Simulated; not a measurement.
## LaSi2Ni2 with kpoints.mp_grid.shift, scf.algorithm changed

Level of theory: PBEsol, no spin polarisation, scalar-relativistic; plane waves to 420 eV (PAW set soft_2), k-mesh 2×2×2. These are the settings of the reference run.

Cell:

```
cell
1.0
     6.2278    0.0000    0.0000
     0.0000    6.2278    0.0000
     0.0000    0.0000    6.2278
La Ni Si
3 6 6
Direct
  0.7476 0.0231 0.2192
  0.3043 0.9383 0.1910
  0.0699 0.3922 0.0142
  0.2780 0.4739 0.4547
  0.9512 0.9989 0.6771
  0.9228 0.3438 0.4983
  0.5471 0.4102 0.1163
  0.9911 0.7577 0.9626
  0.5662 0.9014 0.6403
  0.2724 0.1565 0.6189
  0.6515 0.2469 0.7334
  0.9906 0.7004 0.4322
  0.2527 0.7601 0.7017
  0.6203 0.5462 0.4667
  0.6367 0.6743 0.8984
```

The reference run of this cell is solved again as a single point with these keys changed:

| key | reference run | changed run |
| --- | --- | --- |
| kpoints.mp_grid.shift | not typed | [0.5, 0.5, 0.5] |
| scf.algorithm | not typed | direct_min |

Q: How far do the results move?

A: 

```
                                    quantity  reference run  changed run
energy, changed less reference (meV an atom)              0         -4.5
                              pressure (GPa)            2.3          2.5
                        largest force (eV/Å)           1.22         1.16
                        gap on the mesh (eV)           0.00         0.00
```

The energy moves by 4.5 meV an atom (0.07 eV for the cell). It took 10 iterations from the trained starting density.

Caveats: the reference run: a metal with Cr, Mn, Fe, Co or Ni was run without spin, and may be magnetic; a single point, atoms not relaxed again.

Run times: 4 timed runs behind this (inputs of 5 to 15 atoms) took 13 to 26 s of wall time each, on 8 threads of Arm Neoverse V2. Among them: PBEsol cell relaxation (2 runs, 5 to 15 atoms), 16 to 17 s each; PBEsol single point (15 atoms), 26 s. Launch command: `dft run input.yaml --threads 8 --pin off --max-ram 14336MiB --backend cpu --events-out ev --progress --plain --runs-dir out`. The times give a sense of scale, and aren't a controlled comparison. The hosts were shared, so the times are rough. The program was a development build.
